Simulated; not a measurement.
**A trial form of BiSb2Se**

Level of theory: DFT PBE, scalar-relativistic, plane waves, PAW. Cutoff 420 eV, Gaussian smearing, Γ-centred meshes. Cell and atoms relax first on a coarse mesh and then on a finer one. In between, the cell is made exact in the group found at 0.06 Å. In metals the finer mesh still leaves noise of several meV/atom or more. The steps can't lower the symmetry of their start. No spin polarisation.

A trial structure of BiSb2Se was built thus: random cell by space group and Wyckoff sites (P6/mmm, No. 191). The dimensions are guesses.

```xyz
4
Lattice="5.3896 0.0000 0.0000 -2.6948 4.6675 0.0000 0.0000 0.0000 4.9695" Properties=species:S:1:pos:R:3 pbc="T T T"
Sb    0.0000    3.1117    0.0000
Sb    2.6948    1.5558    0.0000
Bi    0.0000    0.0000    2.4848
Se    0.0000    0.0000    0.0000
```

The zero of energy is the elements' standard structures at the same level; no fitted shifts are applied.

**Question.** Which structure results?

**Answer.** The symmetry stays P6/mmm (No. 191). The volume per atom grows by 12.8 %, from 31.3 to 35.3 Å³. The shortest distance goes from 2.48 Å (Bi–Se) to 2.79 Å (Bi–Se). The ratio c/a of the conventional cell changes by a factor of 1.12. The energy falls by about 0.26 eV/atom (the start's value is from the coarse mesh). Conventional cell: a = 5.400 Å, c = 5.585 Å. Around Sb lie 3 Se at 3.12 Å and 3 Sb at 3.12 Å; Bi is surrounded by 2 Se at 2.79 Å; Se is surrounded by 2 Bi at 2.79 Å and 6 Sb at 3.12 Å.

```cif
data_structure
_symmetry_space_group_name_H-M 'P 1'
_symmetry_Int_Tables_number 1
_cell_length_a 5.3999
_cell_length_b 5.3999
_cell_length_c 5.5848
_cell_angle_alpha 90.000
_cell_angle_beta 90.000
_cell_angle_gamma 120.000
_cell_volume 141.03
loop_
_atom_site_label
_atom_site_type_symbol
_atom_site_fract_x
_atom_site_fract_y
_atom_site_fract_z
_atom_site_occupancy
Sb1 Sb 0.33333 0.66667 0.00000 1
Sb2 Sb 0.66667 0.33333 0.00000 1
Bi1 Bi 0.00000 0.00000 0.50000 1
Se1 Se 0.00000 0.00000 0.00000 1
```

**Question.** Give its energy and gap.

**Answer.**

| Quantity | Value |
| --- | --- |
| Energy over the elements | +0.57 eV/atom |
| Gap on the 12×12×8 mesh of the 4-atom cell | 0 eV (a metal) |

The separate elements lie lower, so it is unstable against them.

The last run used Gaussian smearing of 0.10 eV. These runs have no spin–orbit coupling, which can matter for Bi and Sb. An odd number of electrons in the primitive cell allows no gap without spin; a larger cell or a magnetic state could open one. The cell is a metal run without spin; a magnetic state may lie lower. The reference form of Se is held partly by dispersion forces, which this level lacks. A structure relaxed within its symmetry needn't be a true minimum. Another cell of BiSb2Se relaxed alike, in P4/mmm, lies 0.52 eV/atom lower, so this cell isn't the stable form at this level.

Wall time of the runs with 4 atoms in the input, where recorded: PBE single point, 14 s; PBE cell relaxation (3 runs), 86 s to 4.1 min each. They ran on one thread of Intel Xeon at 2.5 GHz (Skylake/Cascade Lake). Launch command: `dft run input.yaml --threads 1 --pin off --max-ram 2560MiB --backend cpu --events-out ev --progress --plain --runs-dir out`. Each time covers all that its run computed. The hosts were shared with other jobs. The program was a development build.
